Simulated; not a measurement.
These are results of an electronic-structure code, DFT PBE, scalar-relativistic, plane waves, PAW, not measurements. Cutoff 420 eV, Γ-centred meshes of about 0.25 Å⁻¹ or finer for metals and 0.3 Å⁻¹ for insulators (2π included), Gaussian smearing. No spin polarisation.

Temperature and zero-point effects are left out.

Two forms of SnBi₂O₂ were relaxed alike.

A.

```cif
data_structure
_symmetry_space_group_name_H-M 'P-3m1'
_symmetry_Int_Tables_number 164
_cell_length_a 3.3525
_cell_length_b 3.3525
_cell_length_c 11.3655
_cell_angle_alpha 90.000
_cell_angle_beta 90.000
_cell_angle_gamma 120.000
_cell_volume 110.63
loop_
_atom_site_label
_atom_site_type_symbol
_atom_site_symmetry_multiplicity
_atom_site_Wyckoff_symbol
_atom_site_fract_x
_atom_site_fract_y
_atom_site_fract_z
_atom_site_occupancy
Sn1 Sn 1 a 0.00000 0.00000 0.00000 1
Bi1 Bi 2 d 0.33333 0.66667 0.37642 1
O1 O 2 d 0.66667 0.33333 0.08675 1
```

B.

```cif
data_structure
_symmetry_space_group_name_H-M 'I4/mmm'
_symmetry_Int_Tables_number 139
_cell_length_a 3.8588
_cell_length_b 3.8588
_cell_length_c 14.7781
_cell_angle_alpha 90.000
_cell_angle_beta 90.000
_cell_angle_gamma 90.000
_cell_volume 220.05
loop_
_atom_site_label
_atom_site_type_symbol
_atom_site_symmetry_multiplicity
_atom_site_Wyckoff_symbol
_atom_site_fract_x
_atom_site_fract_y
_atom_site_fract_z
_atom_site_occupancy
Sn1 Sn 2 a 0.00000 0.00000 0.00000 1
Bi1 Bi 4 e 0.00000 0.00000 0.33925 1
O1 O 4 d 0.50000 0.00000 0.25000 1
```

Question: Which is lower in energy, and by how much?

Answer: A is lower, by 178 meV/atom. A has space group P-3m1 (No. 164), 22.1 Å³/atom and no gap on its mesh; B has space group I4/mmm (No. 139), 22.0 Å³/atom and no gap. Counting O atoms around Bi and Sn (those within 1.25 times the shortest such distance or 1.15 times the sum of covalent radii; the shortest distance is added where it is long for a bond), A has Sn 6, Bi 3 from 3.8 Å and B has Sn 8 from 4.2 Å, Bi 4. In A, Sn is surrounded by 6 O at 2.17 Å; around Bi lie 9 Bi at 3.35–3.41 Å and 3 O at 3.82 Å; around O lie 3 Sn at 2.17 Å, 3 O at 2.76 Å, 6 O at 3.35 Å and 3 Bi at 3.82 Å. In B, Sn is surrounded by 8 Bi at 3.62 Å and 4 Sn at 3.86 Å; Bi has 4 O at 2.34 Å and 4 Sn at 3.62 Å; around O lie 4 Bi at 2.34 Å and 4 O at 2.73 Å. Both come from trial cells of a structure search.

No dispersion correction is applied, so the spacing and binding between layers, chains or molecules are poorly described (P-3m1), and this can change margins and order among such cells. These runs have no spin–orbit coupling, which can matter for Bi. A has imaginary phonons (to 30i cm⁻¹ on its k mesh, which matters in a metal), so it may be a saddle point. Other cells relaxed within their symmetry can be saddle points.

Wall times, where recorded: PBE cell relaxation (2 runs, 5 atoms), 2.7 to 3.3 min each on one thread; PBE phonon run, 14 min on 3 threads. They ran on Intel Xeon Platinum 8259CL (Skylake/Cascade Lake). Launch command of the longest: `dft run input.yaml --threads 3 --pin off --max-ram 7680MiB --backend cpu --events-out ev --progress --plain --runs-dir out`. This isn't a like-for-like benchmark. The hosts were shared, so the times are rough. The program was a development build.
